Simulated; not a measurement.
The elements of this relaxed trial crystal are hidden behind letters.

```
lattice vectors (Å)
   3.6627    0.0000    0.0000
   0.0000    6.2059    2.8782
   0.0000   -6.2059    2.8782
fractional positions
X 0.5000 0.6423 0.3413
X 0.5000 0.3413 0.6423
Z 0.0000 0.7328 0.4604
Z 0.5000 0.9919 0.4285
Z 0.5000 0.4092 0.4092
Z 0.5000 0.4285 0.9919
Z 0.0000 0.4604 0.7328
```

Computed with an electronic-structure code, DFT PBE, scalar-relativistic, plane waves, PAW. Plane waves to 420 eV, a 6×6×6 mesh through Γ for the 7-atom cell and 0.02 eV Gaussian smearing; no spin polarisation.

- Space group: Amm2 (No. 38)
- Conventional cell: a = 3.663 Å, b = 12.412 Å, c = 5.756 Å
- Volume per atom: 18.69 Å³
- Density: 5.61 g/cm³
- Energy over the elements: −2.776 eV/atom
- Gap on the 6×6×6 mesh of the 7-atom cell: 3.05 eV

Energies are uncorrected and count from the elements' standard states at the same level.

Problem. X is a d-block element of period 6 and Z is a p-block element of period 2. Which elements are they?

Solution. X = Ta, Z = O, so the formula is Ta2O5. Density times volume gives a mean mass of 5.61 × 18.69/1.6605 = 63.1 u per atom, and this set has 63.1 u. Ta is surrounded by 4 O at 1.83–1.94 Å and 1 O at 2.06 Å; around O on a site of symmetry m lie 2 Ta at 1.94 Å; O on a second site of symmetry m is surrounded by 1 Ta at 1.83 Å and 1 Ta at 2.06 Å; 1 more site not described. Other sets within the hints have nearly the same mass, so mass alone doesn't settle it; this one was computed.

Spin–orbit coupling, which can matter for Ta, is left out. Kohn–Sham gaps at this level usually fall short of measured ones. This cell was reached by moving the atoms of another relaxed cell at random and relaxing again, last within the group found; it had no such test of its own.

Wall times with 7 atoms in the input, where recorded: PBE single point, 7.2 s; PBE cell relaxation (2 runs), 44 s to 4.7 min each. They ran on one thread of AMD EPYC 7R43 (Zen 3). Launch command: `dft run input.yaml --threads 1 --pin off --max-ram 2560MiB --backend cpu --events-out ev --progress --plain --runs-dir out`. Each time covers all that its run computed. The hosts were shared, and the program was a development build.
